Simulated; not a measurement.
**Forms of GaAs₅: one energy to predict**

Computed with DFT PBE, scalar-relativistic, plane waves, PAW. Settings: cutoff 420 eV, Γ-centred meshes spaced at most about 0.3 Å⁻¹, and about 0.25 Å⁻¹ or finer for metals (2π included), Gaussian smearing. No spin polarisation.

All energies are static (0 K, no zero-point motion). Rows are sorted by volume; energies count from the lowest form computed. Coordination counts As atoms around Ga (those within 1.25 times the shortest such distance or 1.15 times the sum of covalent radii; a plus sign parts nearer from farther groups; the shortest distance is added where it is long for a bond).

| row | form | source | atoms | coordination | V (Å³/atom) | gap on mesh (eV) | ΔE (meV/atom) |
| --- | --- | --- | --- | --- | --- | --- | --- |
| 1 | P-62m | invented | 6 | Ga 12 from 3.0 Å | 20.0 | 0 | 63 |
| 2 | F-43m | invented | 6 | Ga 16 from 3.3 Å | 20.7 | 0 | ? |
| 3 | P6/mmm | invented | 6 | Ga 2+12 from 3.0 Å | 20.7 | 0 | 0 |
| 4 | CaCu5 type, P6/mmm | invented | 6 | Ga 6+12 from 3.1 Å | 21.6 | 0 | 145 |
| 5 | P4/mmm | invented | 6 | Ga 2+4 | 32.0 | 0 | 287 |

The cell of row 2:

```cif
data_structure
_symmetry_space_group_name_H-M 'F-43m'
_symmetry_Int_Tables_number 216
_cell_length_a 7.9214
_cell_length_b 7.9214
_cell_length_c 7.9214
_cell_angle_alpha 90.000
_cell_angle_beta 90.000
_cell_angle_gamma 90.000
_cell_volume 497.06
loop_
_atom_site_label
_atom_site_type_symbol
_atom_site_symmetry_multiplicity
_atom_site_Wyckoff_symbol
_atom_site_fract_x
_atom_site_fract_y
_atom_site_fract_z
_atom_site_occupancy
Ga1 Ga 4 a 0.00000 0.00000 0.00000 1
As1 As 16 e 0.62681 0.12681 0.87319 1
As2 As 4 d 0.25000 0.25000 0.75000 1
```

Question: How far above the lowest form does the open row lie?

Answer: 171 meV/atom, which puts it above row 4 and below row 5. Counting As atoms around Ga, row 2 has Ga 16 from 3.3 Å and the lowest form (row 3) has Ga 2+12 from 3.0 Å. The lowest form (row 3) holds As–As pairs (shortest 2.53 Å); in row 2 the shortest As–As distance is 2.76 Å, near bonding range too.

An observed structure of this formula, if there is one, may be missing.

For metals, differences of a few meV/atom aren't resolved. Cells relaxed within their symmetry can be saddle points. Some candidate types were left out of the draw beforehand, so a known form may be missing.
